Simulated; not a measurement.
# Ti2C and its competing phases

Method: DFT PBE+D3(BJ), scalar-relativistic, plane waves, PAW. Settings: cutoff 420 eV, Γ-centred meshes spaced at most about 0.3 Å⁻¹, and about 0.25 Å⁻¹ or finer for metals (2π included), Gaussian smearing. No spin polarisation.

The zero of energy is the elements' standard structures at the same level; no fitted shifts are applied.

These are static total energies at zero pressure.

The competitors are the elements and 3 reference phases of this chemical system (from databases or known types: Ti2C, Ti8C5, TiC), relaxed at the same level; other known phases may be missing.

The candidate was reached from: sheets of the M2X type stacked, one a cell.

```
Ti C
1.0
     3.02465    0.00000    0.00000
    -1.51232    2.61942    0.00000
     0.00000    0.00000    4.83839
Ti C
2 1
Direct
  0.33333 0.66667 0.75933
  0.66667 0.33333 0.24067
  0.00000 0.00000 0.00000
```

Question: Where does it stand against these competitors?

Answer: Not the lowest form: another structure of the same formula lies lower. Its formation energy is -0.627 eV/atom. The lowest competing phase at this composition is this:

```csv
phase,space group,source,share of atoms,ΔE_f (eV/atom)
Ti2C,Fd-3m (No. 227),Materials Project,1.0000,-0.677
```

The candidate lies 50 meV/atom above this phase. The candidate matches no cell in the subsets of the Crystallography Open Database and the Materials Project at hand. It is metastable at best. Checks: no imaginary mode at Γ (other wave vectors untested). It has the anti-cadmium iodide type.
